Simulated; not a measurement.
Method: DFT PBE, scalar-relativistic, plane waves, PAW. All cells share a 420 eV cutoff and Γ-centred k meshes spaced at most about 0.3 Å⁻¹ (about 0.25 or finer for metals, 2π included). No spin polarisation.

Temperature and zero-point effects are left out.

Compare these two cells of InSb₂As₃, each relaxed at this level.

A.

```cif
data_structure
_symmetry_space_group_name_H-M 'P3m1'
_symmetry_Int_Tables_number 156
_cell_length_a 4.8393
_cell_length_b 4.8393
_cell_length_c 9.0135
_cell_angle_alpha 90.000
_cell_angle_beta 90.000
_cell_angle_gamma 120.000
_cell_volume 182.81
loop_
_atom_site_label
_atom_site_type_symbol
_atom_site_symmetry_multiplicity
_atom_site_Wyckoff_symbol
_atom_site_fract_x
_atom_site_fract_y
_atom_site_fract_z
_atom_site_occupancy
In1 In 1 a 0.00000 0.00000 0.52338 1
Sb1 Sb 1 b 0.33333 0.66667 0.84134 1
Sb2 Sb 1 b 0.33333 0.66667 0.16344 1
As1 As 1 c 0.66667 0.33333 0.46001 1
As2 As 1 c 0.66667 0.33333 0.18510 1
As3 As 1 a 0.00000 0.00000 0.82672 1
```

B.

```cif
data_structure
_symmetry_space_group_name_H-M 'P-3m1'
_symmetry_Int_Tables_number 164
_cell_length_a 4.1139
_cell_length_b 4.1139
_cell_length_c 10.1020
_cell_angle_alpha 90.000
_cell_angle_beta 90.000
_cell_angle_gamma 120.000
_cell_volume 148.06
loop_
_atom_site_label
_atom_site_type_symbol
_atom_site_symmetry_multiplicity
_atom_site_Wyckoff_symbol
_atom_site_fract_x
_atom_site_fract_y
_atom_site_fract_z
_atom_site_occupancy
In1 In 1 b 0.00000 0.00000 0.50000 1
Sb1 Sb 2 d 0.66667 0.33333 0.83139 1
As1 As 1 a 0.00000 0.00000 0.00000 1
As2 As 2 d 0.33333 0.66667 0.66729 1
```

Problem. Which is lower in energy, and by how much?

Solution. B is lower, by 31 meV/atom. A has space group P3m1 (No. 156), 30.5 Å³/atom and no gap on its mesh; B has space group P-3m1 (No. 164), 24.7 Å³/atom and no gap. Counting As atoms around In and Sb (those within 1.25 times the shortest such distance or 1.15 times the sum of covalent radii), A has In 4, Sb 3 and B has In 6, Sb 6. A holds Sb–Sb pairs (shortest 2.90 Å) and As–As pairs (shortest 2.48 Å); in B the shortest Sb–Sb distance is 4.11 Å and the shortest As–As distance is 4.11 Å. The denser one is the lower, and pressure would at first widen the difference. In A, In has 4 As at 2.73–2.85 Å; Sb on its first site has 3 As at 2.80 Å and 1 Sb at 2.90 Å; around As on its first site lie 1 As at 2.48 Å and 3 In at 2.85 Å; 3 more sites not described. In B, around In lie 6 As at 2.92 Å; Sb has 6 As at 2.90–2.92 Å; As on a site of symmetry -3m is surrounded by 6 Sb at 2.92 Å; 1 more site not described. Both come from invented guesses. The lowest form computed isn't among them: it has space group Cm (No. 8), 26.0 Å³/atom and lies 30 meV/atom below the best shown.

These runs have no spin–orbit coupling, which can matter for Sb. Cells relaxed within their symmetry can be saddle points. Some types were kept out of the candidates beforehand, so the set may lack a known form.
